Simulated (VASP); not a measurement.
# Co: energy against the angle between moments

Co, P-3m1 (no. 164), 2 atoms in the cell. LDA, constrained local moments; PAW potentials Co (LDA set).

I_CONSTRAINED_M: 4; LAMBDA: 10; U: none.

## Input

INCAR.step1:
```
SYSTEM = Co
PREC = Accurate ; ENCUT = 450
EDIFF = 1E-4 ; NELM = 200
ALGO = Normal ; ISMEAR = 1
SIGMA = 0.1 ; LREAL = .FALSE.
LASPH = .TRUE. ; LMAXMIX = 4
LORBIT = 11 ; LWAVE = .TRUE.
LCHARG = .TRUE. ; GGA = CA
VOSKOWN = 1 ; LNONCOLLINEAR = .TRUE.
ISYM = -1 ; GGA_COMPAT = .FALSE.
I_CONSTRAINED_M = 4 ; RWIGS = 1.21
NBANDS = 32 ; AMIX = 0.2
BMIX = 1E-4 ; AMIX_MAG = 0.8
BMIX_MAG = 1E-4 ; MAGMOM = 2.5 0 0 2.5 0 0
M_CONSTR = 2.5 0 0 2.5 0 0 ; LAMBDA = 1.0
```

INCAR.step2, as INCAR.step1 but for:
```
- EDIFF = 1E-4
- LWAVE = .TRUE.
- LCHARG = .TRUE.
- LAMBDA = 1.0
+ EDIFF = 1E-6
+ LWAVE = .FALSE.
+ LCHARG = .FALSE.
+ LAMBDA = 10
+ ISTART = 1
+ ICHARG = 1
```

INCAR.step3:
```
SYSTEM = Co
PREC = Accurate ; ENCUT = 450
EDIFF = 1E-4 ; NELM = 200
ALGO = Normal ; ISMEAR = 1
SIGMA = 0.1 ; LREAL = .FALSE.
LASPH = .TRUE. ; LMAXMIX = 4
LORBIT = 11 ; LWAVE = .TRUE.
LCHARG = .TRUE. ; GGA = CA
VOSKOWN = 1 ; LNONCOLLINEAR = .TRUE.
ISYM = -1 ; GGA_COMPAT = .FALSE.
I_CONSTRAINED_M = 4 ; RWIGS = 1.21
NBANDS = 32 ; AMIX = 0.2
BMIX = 1E-4 ; AMIX_MAG = 0.8
BMIX_MAG = 1E-4 ; MAGMOM = 2.4148 0.647 0 2.4148 -0.647 0
M_CONSTR = 2.4148 0.647 0 2.4148 -0.647 0 ; LAMBDA = 1.0
```

INCAR.step4, as INCAR.step3 but for:
```
- EDIFF = 1E-4
- LWAVE = .TRUE.
- LCHARG = .TRUE.
- LAMBDA = 1.0
+ EDIFF = 1E-6
+ LWAVE = .FALSE.
+ LCHARG = .FALSE.
+ LAMBDA = 10
+ ISTART = 1
+ ICHARG = 1
```

INCAR.step5:
```
SYSTEM = Co
PREC = Accurate ; ENCUT = 450
EDIFF = 1E-4 ; NELM = 200
ALGO = Normal ; ISMEAR = 1
SIGMA = 0.1 ; LREAL = .FALSE.
LASPH = .TRUE. ; LMAXMIX = 4
LORBIT = 11 ; LWAVE = .TRUE.
LCHARG = .TRUE. ; GGA = CA
VOSKOWN = 1 ; LNONCOLLINEAR = .TRUE.
ISYM = -1 ; GGA_COMPAT = .FALSE.
I_CONSTRAINED_M = 4 ; RWIGS = 1.21
NBANDS = 32 ; AMIX = 0.2
BMIX = 1E-4 ; AMIX_MAG = 0.8
BMIX_MAG = 1E-4 ; MAGMOM = 2.1651 1.25 0 2.1651 -1.25 0
M_CONSTR = 2.1651 1.25 0 2.1651 -1.25 0 ; LAMBDA = 1.0
```

INCAR.step6, as INCAR.step5 but for:
```
- EDIFF = 1E-4
- LWAVE = .TRUE.
- LCHARG = .TRUE.
- LAMBDA = 1.0
+ EDIFF = 1E-6
+ LWAVE = .FALSE.
+ LCHARG = .FALSE.
+ LAMBDA = 10
+ ISTART = 1
+ ICHARG = 1
```

INCAR.step7:
```
SYSTEM = Co
PREC = Accurate ; ENCUT = 450
EDIFF = 1E-4 ; NELM = 200
ALGO = Normal ; ISMEAR = 1
SIGMA = 0.1 ; LREAL = .FALSE.
LASPH = .TRUE. ; LMAXMIX = 4
LORBIT = 11 ; LWAVE = .TRUE.
LCHARG = .TRUE. ; GGA = CA
VOSKOWN = 1 ; LNONCOLLINEAR = .TRUE.
ISYM = -1 ; GGA_COMPAT = .FALSE.
I_CONSTRAINED_M = 4 ; RWIGS = 1.21
NBANDS = 32 ; AMIX = 0.2
BMIX = 1E-4 ; AMIX_MAG = 0.8
BMIX_MAG = 1E-4 ; MAGMOM = 1.7678 1.7678 0 1.7678 -1.7678 0
M_CONSTR = 1.7678 1.7678 0 1.7678 -1.7678 0 ; LAMBDA = 1.0
```

INCAR.step8, as INCAR.step7 but for:
```
- EDIFF = 1E-4
- LWAVE = .TRUE.
- LCHARG = .TRUE.
- LAMBDA = 1.0
+ EDIFF = 1E-6
+ LWAVE = .FALSE.
+ LCHARG = .FALSE.
+ LAMBDA = 10
+ ISTART = 1
+ ICHARG = 1
```

INCAR.step9:
```
SYSTEM = Co
PREC = Accurate ; ENCUT = 450
EDIFF = 1E-4 ; NELM = 200
ALGO = Normal ; ISMEAR = 1
SIGMA = 0.1 ; LREAL = .FALSE.
LASPH = .TRUE. ; LMAXMIX = 4
LORBIT = 11 ; LWAVE = .TRUE.
LCHARG = .TRUE. ; GGA = CA
VOSKOWN = 1 ; LNONCOLLINEAR = .TRUE.
ISYM = -1 ; GGA_COMPAT = .FALSE.
I_CONSTRAINED_M = 4 ; RWIGS = 1.21
NBANDS = 32 ; AMIX = 0.2
BMIX = 1E-4 ; AMIX_MAG = 0.8
BMIX_MAG = 1E-4 ; MAGMOM = 1.25 2.1651 0 1.25 -2.1651 0
M_CONSTR = 1.25 2.1651 0 1.25 -2.1651 0 ; LAMBDA = 1.0
```

INCAR.step10, as INCAR.step9 but for:
```
- EDIFF = 1E-4
- LWAVE = .TRUE.
- LCHARG = .TRUE.
- LAMBDA = 1.0
+ EDIFF = 1E-6
+ LWAVE = .FALSE.
+ LCHARG = .FALSE.
+ LAMBDA = 10
+ ISTART = 1
+ ICHARG = 1
```

INCAR.step11:
```
SYSTEM = Co
PREC = Accurate ; ENCUT = 450
EDIFF = 1E-4 ; NELM = 200
ALGO = Normal ; ISMEAR = 1
SIGMA = 0.1 ; LREAL = .FALSE.
LASPH = .TRUE. ; LMAXMIX = 4
LORBIT = 11 ; LWAVE = .TRUE.
LCHARG = .TRUE. ; GGA = CA
VOSKOWN = 1 ; LNONCOLLINEAR = .TRUE.
ISYM = -1 ; GGA_COMPAT = .FALSE.
I_CONSTRAINED_M = 4 ; RWIGS = 1.21
NBANDS = 32 ; AMIX = 0.2
BMIX = 1E-4 ; AMIX_MAG = 0.8
BMIX_MAG = 1E-4 ; MAGMOM = 0.647 2.4148 0 0.647 -2.4148 0
M_CONSTR = 0.647 2.4148 0 0.647 -2.4148 0 ; LAMBDA = 1.0
```

INCAR.step12, as INCAR.step11 but for:
```
- EDIFF = 1E-4
- LWAVE = .TRUE.
- LCHARG = .TRUE.
- LAMBDA = 1.0
+ EDIFF = 1E-6
+ LWAVE = .FALSE.
+ LCHARG = .FALSE.
+ LAMBDA = 10
+ ISTART = 1
+ ICHARG = 1
```

INCAR.step13:
```
SYSTEM = Co
PREC = Accurate ; ENCUT = 450
EDIFF = 1E-4 ; NELM = 200
ALGO = Normal ; ISMEAR = 1
SIGMA = 0.1 ; LREAL = .FALSE.
LASPH = .TRUE. ; LMAXMIX = 4
LORBIT = 11 ; LWAVE = .TRUE.
LCHARG = .TRUE. ; GGA = CA
VOSKOWN = 1 ; LNONCOLLINEAR = .TRUE.
ISYM = -1 ; GGA_COMPAT = .FALSE.
I_CONSTRAINED_M = 4 ; RWIGS = 1.21
NBANDS = 32 ; AMIX = 0.2
BMIX = 1E-4 ; AMIX_MAG = 0.8
BMIX_MAG = 1E-4 ; MAGMOM = 0 2.5 0 0 -2.5 0
M_CONSTR = 0 2.5 0 0 -2.5 0 ; LAMBDA = 1.0
```

INCAR.step14, as INCAR.step13 but for:
```
- EDIFF = 1E-4
- LWAVE = .TRUE.
- LCHARG = .TRUE.
- LAMBDA = 1.0
+ EDIFF = 1E-6
+ LWAVE = .FALSE.
+ LCHARG = .FALSE.
+ LAMBDA = 10
+ ISTART = 1
+ ICHARG = 1
```

KPOINTS:
```
k-points
0
Gamma
  12 12 7
```

POSCAR:
```
Co
1.0
    2.4873648738      0.0000000000      0.0000000000
   -1.2436824369      2.1541211692      0.0000000000
    0.0000000000      0.0000000000      4.0632895034
Co
2
Direct
    0.3333333333      0.6666666667      0.7401390000
    0.6666666667      0.3333333333      0.2598610000
```

Commands (each step's output is kept before the next begins):
```
cat potpaw_LDA.64/Co/POTCAR > POTCAR
cp INCAR.step1 INCAR
mpirun -np 4 vasp_ncl > vasp.out
cp INCAR.step2 INCAR
mpirun -np 4 vasp_ncl > vasp.out
rm WAVECAR CHGCAR CHG
cp INCAR.step3 INCAR
mpirun -np 4 vasp_ncl > vasp.out
cp INCAR.step4 INCAR
mpirun -np 4 vasp_ncl > vasp.out
rm WAVECAR CHGCAR CHG
cp INCAR.step5 INCAR
mpirun -np 4 vasp_ncl > vasp.out
cp INCAR.step6 INCAR
mpirun -np 4 vasp_ncl > vasp.out
rm WAVECAR CHGCAR CHG
cp INCAR.step7 INCAR
mpirun -np 4 vasp_ncl > vasp.out
cp INCAR.step8 INCAR
mpirun -np 4 vasp_ncl > vasp.out
rm WAVECAR CHGCAR CHG
cp INCAR.step9 INCAR
mpirun -np 4 vasp_ncl > vasp.out
cp INCAR.step10 INCAR
mpirun -np 4 vasp_ncl > vasp.out
rm WAVECAR CHGCAR CHG
cp INCAR.step11 INCAR
mpirun -np 4 vasp_ncl > vasp.out
cp INCAR.step12 INCAR
mpirun -np 4 vasp_ncl > vasp.out
rm WAVECAR CHGCAR CHG
cp INCAR.step13 INCAR
mpirun -np 4 vasp_ncl > vasp.out
cp INCAR.step14 INCAR
mpirun -np 4 vasp_ncl > vasp.out
```

## Result

- Bilinear coupling (meV per cell): 193.6
- Biquadratic coupling (meV per cell): 63.4

Energy by angle between the two moments, penalty taken off:

| Angle set | Angle reached | Energy (meV per cell) | Penalty (meV) | Moment in the sphere (muB) |
|---|---|---|---|---|
| 0 | 0.0 | 0.0 | 0.00 | 1.62 |
| 30 | 29.3 | 36.1 | 1.76 | 1.62 |
| 60 | 58.8 | 133.8 | 5.00 | 1.57 |
| 90 | 89.1 | 255.8 | 4.10 | 1.40 |
| 120 | 119.5 | 337.0 | 1.58 | 1.13 |
| 150 | 149.9 | 372.7 | 0.19 | 0.86 |
| 180 | 180.0 | 381.2 | 0.00 | 0.68 |

The fit is E = E0 - J cos(angle) - B cos(angle)^2.

VASP 6.6.1 took 5294 s on 4 cores (Intel Xeon Platinum 8259CL @ 2.50GHz (Skylake/Cascade Lake)), a shared host.
